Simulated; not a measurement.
Level of theory: DFT, PBE, scalar-relativistic, no spin polarisation; plane waves to 420 eV with PAW datasets, Γ-centred 12×12×12 mesh, 0.05 eV Gaussian smearing. The datasets are the program's generated set soft_2.

A crystal of composition XP, relaxed at this level of theory, gives this pattern between 10° and 80°.

Cu Kα1 powder pattern (kinematic, no thermal factors).
2θ (°) (relative intensity): 28.59 (100), 33.13 (22), 47.55 (55), 56.43 (42), 59.18 (5), 69.52 (9), 76.83 (17), 79.21 (7)

Task: Which lattice and cell does the pattern come from?

Result: Cubic, space group F-43m (No. 216), a = 5.404 Å, b = 5.404 Å, c = 5.404 Å, α = 90.00°, β = 90.00°, γ = 90.00°. The line positions fix the lattice at most, not the space group, and lines under 1 % of the strongest aren't listed; this is the group of the computed cell.

The calculation on XP, where X is one element, gave:

```yaml
Band_gap: zero (metallic)
Density_of_states_at_the_Fermi_level: 1.8 states/(eV·atom)
Bader_charges: X 0.82; P -0.82 e
Formation_energy_from_the_elements_0_K_uncorrected: 0.24 eV/atom (unstable against the elements)
Bulk_modulus_Birch–Murnaghan: 130 GPa
Pressure_derivative_B0′: 4.2
```

Sites: X on 4a, P on 4d.

Task: Which element is X?
A. Mo
B. Tc
C. Zr
D. Ru

Result: A. X is Mo, so the compound is MoP.

This is a trial structure; measured cells of the compound in the Crystallography Open Database are in space group P-6m2.

The cell is a metal with an odd number of electrons, and spin polarisation wasn't tried.

Cost: 8 of the runs behind this (PBE single point; inputs of 2 atoms) took 1.5 to 16 s of wall time each (median 1.6 s), on 2 threads of Arm Neoverse V2. Launch command: `dft run input.yaml --threads 2 --pin off --max-ram 2662MiB --backend cpu --events-out ev --progress --plain --runs-dir out`. The hosts were shared, and the program was a development build.
